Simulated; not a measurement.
Method: DFT PBE, scalar-relativistic, plane waves, PAW. Settings of the last relaxation (3-atom cell): 420 eV, 6×6×1 k points, Gaussian smearing of 0.02 eV, no spin polarisation.

Energies over the elements count from the elements' standard structures at the same level, with no fitted energy shifts.

Q: Give a relaxed trial structure of a two-dimensional semiconductor with formula PbI₂, with a gap near 2.5 eV, a formation energy near −0.67 eV/atom and about 6.3 Å² per atom, in a cell of 3 atoms.

A: PbI₂, layer group p-3m1 (No. 72). Only a and b repeat, and vacuum parts the sheet from its images along c. Pb at height 1.86 Å has 6 I at 3.28 Å; I at height 3.72 Å has 3 Pb at 3.28 Å.

```yaml
crystal:
  periodic: [true, true, false]
  lattice:
    - [4.67229, -0.02211, 0.00000]
    - [-2.31335, 4.05946, 0.00000]
    - [0.00000, 0.00000, 31.23682]
  atoms:
    - { symbol: Pb, position: [0.00000, 0.00000, 0.28812] }
    - { symbol: I, position: [0.33346, 0.66654, 0.34765] }
    - { symbol: I, position: [0.66654, 0.33346, 0.22860] }
```

* Area per atom: 6.31 Å²
* Thickness between the outermost nuclei: 3.72 Å
* Formation energy: −0.670 eV/atom
* Gap on the 6×6×1 mesh of the 3-atom cell: 2.53 eV

The structure comes from a generated guess, relaxed at this level; another structure or a mixture of phases may lie lower. The answer needn't be unique; the calculation gave this one.

These runs have no spin–orbit coupling, which can matter for I and Pb. Kohn–Sham gaps at this level usually fall short of measured ones. The missing spin–orbit coupling can work the other way here. The reference form of I is held partly by dispersion forces, which this level lacks. A structure relaxed within its symmetry needn't be a true minimum.

Wall times with 3 atoms in the input, where recorded: PBE single point, 9 s; PBE cell relaxation (2 runs), 49 s to 2.1 min each. They ran on one thread of Arm Neoverse V2. Launch command: `dft run input.yaml --threads 1 --pin off --max-ram 2560MiB --backend cpu --events-out ev --progress --plain --runs-dir out`. Each time covers all that its run computed. The hosts were shared with other jobs. The program was a development build.
